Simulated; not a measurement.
Method: DFT PBE, scalar-relativistic, plane waves, PAW. Settings: cutoff 420 eV, Γ-centred meshes spaced at most about 0.3 Å⁻¹ (2π included), Gaussian smearing. No spin polarisation.

These are static total energies at zero pressure.

Two forms of Y2CdO4 were relaxed alike.

A.

```yaml
crystal:
  lattice:
    - [3.67486, 0.00000, 0.00000]
    - [-1.83743, 3.18253, 0.00000]
    - [0.00000, 0.00000, 9.59272]
  atoms:
    - { symbol: Y, position: [0.66667, 0.33333, 0.37701] }
    - { symbol: Y, position: [0.33333, 0.66667, 0.02632] }
    - { symbol: Cd, position: [0.00000, 0.00000, 0.71203] }
    - { symbol: O, position: [0.33333, 0.66667, 0.78659] }
    - { symbol: O, position: [0.33333, 0.66667, 0.26477] }
    - { symbol: O, position: [0.00000, 0.00000, 0.47928] }
    - { symbol: O, position: [0.00000, 0.00000, 0.02200] }
```

B.

```yaml
crystal:
  lattice:
    - [1.77797, 1.02651, 9.10956]
    - [-1.77797, 1.02651, 9.10956]
    - [0.00000, -2.05302, 9.10956]
  atoms:
    - { symbol: Y, position: [0.11020, 0.11020, 0.11020] }
    - { symbol: Y, position: [0.88980, 0.88980, 0.88980] }
    - { symbol: Cd, position: [0.00000, 0.00000, 0.00000] }
    - { symbol: O, position: [0.38602, 0.38602, 0.38602] }
    - { symbol: O, position: [0.19870, 0.19870, 0.19870] }
    - { symbol: O, position: [0.80130, 0.80130, 0.80130] }
    - { symbol: O, position: [0.61398, 0.61398, 0.61398] }
```

Question: Which form is favoured at zero pressure, and by what margin per atom?

Answer: A is lower, by 56 meV/atom. A has space group P3m1 (No. 156), 16.0 Å³/atom and a gap of 1.95 eV on its mesh; B has space group R-3m (No. 166), 14.3 Å³/atom and a gap of 2.02 eV. Counting O atoms around Cd and Y (those within 1.25 times the shortest such distance or 1.15 times the sum of covalent radii; a plus sign parts nearer from farther groups; the shortest distance is added where it is long for a bond; a slash parts the counts of unlike sites), A has Y 5/6, Cd 4 and B has Y 3+4, Cd 6 from 2.5 Å. The lower one is the more open, so pressure narrows the difference. Both come from invented guesses.

Kohn–Sham gaps at this level usually fall short of measured ones. Cells relaxed within their symmetry can be saddle points.
